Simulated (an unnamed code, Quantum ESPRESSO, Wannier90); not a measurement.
# straight chain of alternating Au and Ag, spacing 2.58 Å: Wannier functions and conductance, part 4 of 5

How many channels does the wire offer, and does a small Wannier basis get them right? The wire: straight chain of alternating Au and Ag, spacing 2.58 Å.

Quantum ESPRESSO 7.5 and Wannier90 3.1.0; plane-wave DFT, PBE, PseudoDojo norm-conserving pseudopotentials; cross-check by the unnamed code with PAW datasets.

So far. Step 2 (Self-consistent run): The run needed 9 iterations to bring the estimated error under 1e-07 Ry. Step 6 (Wannier functions and transport): Bands and channels are those of the Wannier model: bands that were not projected, and all outside the frozen window, are missing or only approximate.

### Step 9. Wannier functions and transport, with dist_cutoff = 11.33

Level of this step: maximally localised Wannier functions and ballistic conductance; plane-wave DFT, PBE, PseudoDojo norm-conserving pseudopotentials (Wannier90).

A sensitivity test on the input.

Input file wan_w.win:

```
num_wann = 12
num_bands = 37
num_iter = 200
num_print_cycles = 20
conv_tol = 1e-8
conv_window = 5
guiding_centres = true
dis_num_iter = 1500
dis_conv_tol = 1e-8
dis_win_min = -14.2958
dis_win_max = 5.7042
dis_froz_max = -1.7958
search_shells = 120
fermi_energy = -3.2958

transport = true
transport_mode = bulk
one_dim_axis = z
dist_cutoff = 11.33
dist_cutoff_mode = one_dim
tran_win_min = -4.0
tran_win_max = 2.0
tran_energy_step = 0.02

bands_plot = true
bands_num_points = 96
begin kpoint_path
G 0.0 0.0 0.0 Z 0.0 0.0 0.5
end kpoint_path

begin projections
Au:s;d
Ag:s;d
end projections

begin unit_cell_cart
ang
  8.0000000000 0.0000000000 0.0000000000
  0.0000000000 8.0000000000 0.0000000000
  0.0000000000 0.0000000000 5.1502000000
end unit_cell_cart

begin atoms_frac
  Au 0.0000000000 0.0000000000 0.0000000000
  Ag 0.0000000000 0.0000000000 0.5000000000
end atoms_frac

mp_grid = 1 1 6
begin kpoints
  0.0 0.0 0.0000000000
  0.0 0.0 0.1666666667
  0.0 0.0 0.3333333333
  0.0 0.0 0.5000000000
  0.0 0.0 0.6666666667
  0.0 0.0 0.8333333333
end kpoints
```

Launch:

```sh
$ OMP_NUM_THREADS=1 wannier90.x wan_w > wan_w.run.log
```

What it wrote:

```text
[banner, memory and clock lines left out]
+---------------------------------------------------+
             |                                                   |
             |                   WANNIER90                       |
             |                                                   |
             +---------------------------------------------------+
             |                                                   |
             |        Welcome to the Maximally-Localized         |
             |        Generalized Wannier Functions code         |
             |                             |
             |                                                   |
             |                                                   |
             |  Wannier90 Developer Group:                       |
             |    Giovanni Pizzi    (EPFL)                       |
             |    Valerio Vitale    (Cambridge)                  |
             |    David Vanderbilt  (Rutgers University)         |
             |    Nicola Marzari    (EPFL)                       |
             |    Ivo Souza         (Universidad del Pais Vasco) |
             |    Arash A. Mostofi  (Imperial College London)    |
             |    Jonathan R. Yates (University of Oxford)       |
             |                                                   |
             |  For the full list of Wannier90 3.x authors,      |
             |  please check the code documentation and the      |
             |  README on the GitHub page of the code            |
             |                                                   |
             |                                                   |
             |                                                   |
             |  [ref] "Wannier90 as a community code:            |
             |        new features and applications",            |
             |        165902 (2020).                             |
             |            |
             |                                                   |
             |  in any publications arising from the use of      |
             |                                                   |
             |  [ref] "Maximally Localized Generalised Wannier   |
             |         Functions for Composite Energy Bands"     |
             |         N. Marzari and D. Vanderbilt              |
             |         Phys. Rev. B 56 12847 (1997)              |
             |                                                   |
             |  [ref] "Maximally Localized Wannier Functions     |
             |         for Entangled Energy Bands"               |
             |         I. Souza, N. Marzari and D. Vanderbilt    |
             |         Phys. Rev. B 65 035109 (2001)             |
             |                                                   |
             |                                                   |
             | Copyright (c) 1996-2020                           |
             |        The Wannier90 Developer Group and          |
             |        individual contributors                    |
             |                                                   |
             |      Release: 3.1.0        5th March    2020      |
             |                                                   |
             | This program is free software; you can            |
             | redistribute it and/or modify it under the terms  |
             | of the GNU General Public License as published by |
             | the Free Software Foundation; either version 2 of |
             | the License, or (at your option) any later version|
             |                                                   |
             | This program is distributed in the hope that it   |
             | will be useful, but WITHOUT ANY WARRANTY; without |
             | even the implied warranty of MERCHANTABILITY or   |
             | FITNESS FOR A PARTICULAR PURPOSE. See the GNU     |
             | General Public License for more details.          |
             |                                                   |
             | You should have received a copy of the GNU General|
             | Public License along with this program; if not,   |
             | write to the Free Software Foundation, Inc.,      |
             | 675 Mass Ave, Cambridge, MA 02139, USA.           |
             |                                                   |
             +---------------------------------------------------+
[date or host left out]
             +---------------------------------------------------+

 ******************************************************************************
 * -> Using CODATA 2006 constant values                                       *
 *    (                      *
 * -> Using Bohr value from CODATA                                            *
 ******************************************************************************

 Running in serial (with parallel executable)

                                    ------
                                    SYSTEM
                                    ------

                              Lattice Vectors (Ang)
                    a_1     8.000000   0.000000   0.000000
                    a_2     0.000000   8.000000   0.000000
                    a_3     0.000000   0.000000   5.150200

                   Unit Cell Volume:     329.61280  (Ang^3)

                        Reciprocal-Space Vectors (Ang^-1)
                    b_1     0.785398   0.000000   0.000000
                    b_2     0.000000   0.785398   0.000000
                    b_3     0.000000   0.000000   1.219989

 *----------------------------------------------------------------------------*
 |   Site       Fractional Coordinate          Cartesian Coordinate (Ang)     |
 +----------------------------------------------------------------------------+
 | Au   1   0.00000   0.00000   0.00000   |    0.00000   0.00000   0.00000    |
 | Ag   1   0.00000   0.00000   0.50000   |    0.00000   0.00000   2.57510    |
 *----------------------------------------------------------------------------*
                                ------------
                                K-POINT GRID
                                ------------

             Grid size =  1 x  1 x  6      Total points =    6

 *---------------------------------- MAIN ------------------------------------*
 |  Number of Wannier Functions               :                12             |
 |  Number of Objective Wannier Functions     :                12             |
 |  Number of input Bloch states              :                37             |
[...]
20    -0.503E-03     0.1488402999       13.8101000101       0.04  <-- CONV
        O_D=      0.0000000 O_OD=      0.4995812 O_TOT=     13.8101000 <-- SPRD
 Delta: O_D= -0.4683632E-12 O_OD= -0.5029655E-03 O_TOT= -0.5029655E-03 <-- DLTA
 Cycle:     40
[...]
Sum of centres and spreads (  0.000000, -0.000000, 15.450600 )    13.80529205

     40    -0.239E-03     0.0906007227       13.8052920314       0.05  <-- CONV
        O_D=      0.0000000 O_OD=      0.4947732 O_TOT=     13.8052920 <-- SPRD
 Delta: O_D= -0.1138808E-07 O_OD= -0.2392756E-03 O_TOT= -0.2392870E-03 <-- DLTA
 Cycle:     60
[...]
Sum of centres and spreads (  0.000000, -0.000000, 15.450600 )    13.79789747

     60    -0.971E-05     0.0141707221       13.7978974528       0.06  <-- CONV
        O_D=      0.0000003 O_OD=      0.4873783 O_TOT=     13.7978975 <-- SPRD
 Delta: O_D= -0.4627478E-06 O_OD= -0.9243017E-05 O_TOT= -0.9705765E-05 <-- DLTA
 Cycle:     80
[...]
Sum of centres and spreads (  0.000000, -0.000000, 15.450600 )    13.79756629

     80    -0.312E-05     0.0095153478       13.7975662734       0.07  <-- CONV
        O_D=      0.0000001 O_OD=      0.4870474 O_TOT=     13.7975663 <-- SPRD
 Delta: O_D= -0.6382541E-07 O_OD= -0.3057444E-05 O_TOT= -0.3121269E-05 <-- DLTA
 Cycle:    100
[...]
Sum of centres and spreads (  0.000000, -0.000000, 15.450600 )    13.79746832

    100    -0.608E-05     0.0091687990       13.7974683085       0.08  <-- CONV
        O_D=      0.0000002 O_OD=      0.4869494 O_TOT=     13.7974683 <-- SPRD
 Delta: O_D= -0.3064806E-07 O_OD= -0.6048237E-05 O_TOT= -0.6078885E-05 <-- DLTA

 Writing checkpoint file wan_w.chk... done

 Cycle:    120
[...]
Sum of centres and spreads (  0.000000, -0.000000, 15.450600 )    13.79742615

    120    -0.576E-06     0.0034645168       13.7974261346       0.10  <-- CONV
        O_D=      0.0000000 O_OD=      0.4869073 O_TOT=     13.7974261 <-- SPRD
 Delta: O_D= -0.3647363E-07 O_OD= -0.5393659E-06 O_TOT= -0.5758395E-06 <-- DLTA
 Cycle:    140
[...]
Sum of centres and spreads (  0.000000, -0.000000, 15.450600 )    13.79740475

    140    -0.230E-06     0.0025845073       13.7974047325       0.11  <-- CONV
        O_D=      0.0000000 O_OD=      0.4868859 O_TOT=     13.7974047 <-- SPRD
 Delta: O_D= -0.7743883E-08 O_OD= -0.2225115E-06 O_TOT= -0.2302554E-06 <-- DLTA
 Cycle:    160
[...]
Sum of centres and spreads (  0.000000, -0.000000, 15.450600 )    13.79739700

    160    -0.513E-06     0.0026468079       13.7973969880       0.12  <-- CONV
        O_D=      0.0000000 O_OD=      0.4868782 O_TOT=     13.7973970 <-- SPRD
 Delta: O_D=  0.6965436E-08 O_OD= -0.5196185E-06 O_TOT= -0.5126530E-06 <-- DLTA
 Cycle:    180
[...]
Sum of centres and spreads (  0.000000, -0.000000, 15.450600 )    13.79739330

    180    -0.545E-07     0.0010519935       13.7973932855       0.13  <-- CONV
        O_D=      0.0000000 O_OD=      0.4868745 O_TOT=     13.7973933 <-- SPRD
 Delta: O_D= -0.4260399E-08 O_OD= -0.5025671E-07 O_TOT= -0.5451711E-07 <-- DLTA
 Cycle:    200
[...]
Sum of centres and spreads (  0.000000, -0.000000, 15.450600 )    13.79739129

    200    -0.234E-07     0.0008485906       13.7973912766       0.14  <-- CONV
        O_D=      0.0000000 O_OD=      0.4868725 O_TOT=     13.7973913 <-- SPRD
 Delta: O_D= -0.7177127E-08 O_OD= -0.1623559E-07 O_TOT= -0.2341272E-07 <-- DLTA

 Writing checkpoint file wan_w.chk... done

 Final State
[...]
WF centre and spread    5  (  0.000000,  0.000000,  0.000000 )     0.80585403
  WF centre and spread    6  ( -0.000000, -0.000000,  0.000000 )     0.81630227
  WF centre and spread    7  (  0.000000, -0.000000,  2.575100 )     2.98726596
  WF centre and spread    8  (  0.000000,  0.000000,  2.575100 )     0.88576310
  WF centre and spread    9  (  0.000000,  0.000000,  2.575100 )     0.71764965
  WF centre and spread   10  ( -0.000000, -0.000000,  2.575100 )     0.71764965
  WF centre and spread   11  (  0.000000, -0.000000,  2.575100 )     0.63307566
  WF centre and spread   12  (  0.000000, -0.000000,  2.575100 )     0.64089742
  Sum of centres and spreads (  0.000000, -0.000000, 15.450600 )    13.79739129

         Spreads (Ang^2)       Omega I      =    13.310518783
        ================       Omega D      =     0.000000001
                               Omega OD     =     0.486872492
    Final Spread (Ang^2)       Omega Total  =    13.797391277

 Writing checkpoint file wan_w.chk... done

 *---------------------------------------------------------------------------*
 |                               PLOTTING                                    |
 *---------------------------------------------------------------------------*

 Translated centres
    translation centre in fractional coordinate:  0.000000  0.000000  0.250000
  WF centre     1  ( -0.000000,  0.000000, -0.000000 )
  WF centre     2  ( -0.000000, -0.000000, -0.000000 )
  WF centre     3  (  0.000000, -0.000000, -0.000000 )
  WF centre     4  ( -0.000000,  0.000000,  0.000000 )
  WF centre     5  (  0.000000,  0.000000,  0.000000 )
  WF centre     6  ( -0.000000, -0.000000,  0.000000 )
  WF centre     7  (  0.000000, -0.000000,  2.575100 )
  WF centre     8  (  0.000000,  0.000000,  2.575100 )
  WF centre     9  (  0.000000,  0.000000,  2.575100 )
  WF centre    10  ( -0.000000, -0.000000,  2.575100 )
  WF centre    11  (  0.000000, -0.000000,  2.575100 )
  WF centre    12  (  0.000000, -0.000000,  2.575100 )

 Calculating interpolated band-structure

 *---------------------------------------------------------------------------*
 |                              TRANSPORT                                    |
 *---------------------------------------------------------------------------*

 Calculation of Quantum Conductance and DoS: bulk mode

 Maximum imaginary part of the real-space Hamiltonian:     0.000004

     Maximum real part of the real-space Hamiltonian at each lattice point
            Lattice point R           Max |H_ij(R)|
                  -4                     0.000000
                  -3                     0.000000
                  -2                     0.212303
                  -1                     1.267492
                   0                     6.106309
                   1                     1.267492
                   2                     0.212303
                   3                     0.000000
                   4                     0.000000

 Number of unit cells inside the principal layer:     2
 Number of Wannier Functions inside the principal layer:    24

 Calculating quantum conductance and density of states... done

 All done: wannier90 exiting
[key lines of the parts left out:]
|  Fermi energy (eV)                         :            -3.296             |
```

The total spread is 13.8 against 13.8 Å². Between −2 and 1.5 eV the channel count differs from the first run's at 1 % of the energies, and at the Fermi level it is 0 against 0. Spreads don't depend on this cutoff; only the transport does.

(Part 4 of 5 ends here.)

[Logs are printed without paths, hosts, clocks, repeated set-up lines and the standing remarks that a program may print on its own settings, such as how far it seeks lower states.]

[Hosts, paths, dates, database ids (printed as entryN), source tags and the programs' standing remarks are cut or masked in the printed files.]

[Maps of the electrostatic potential energy from the unnamed code leave out the sawtooth potential of an applied field or a dipole correction, so their vacuum need not be flat; planar profiles and work functions include it.]
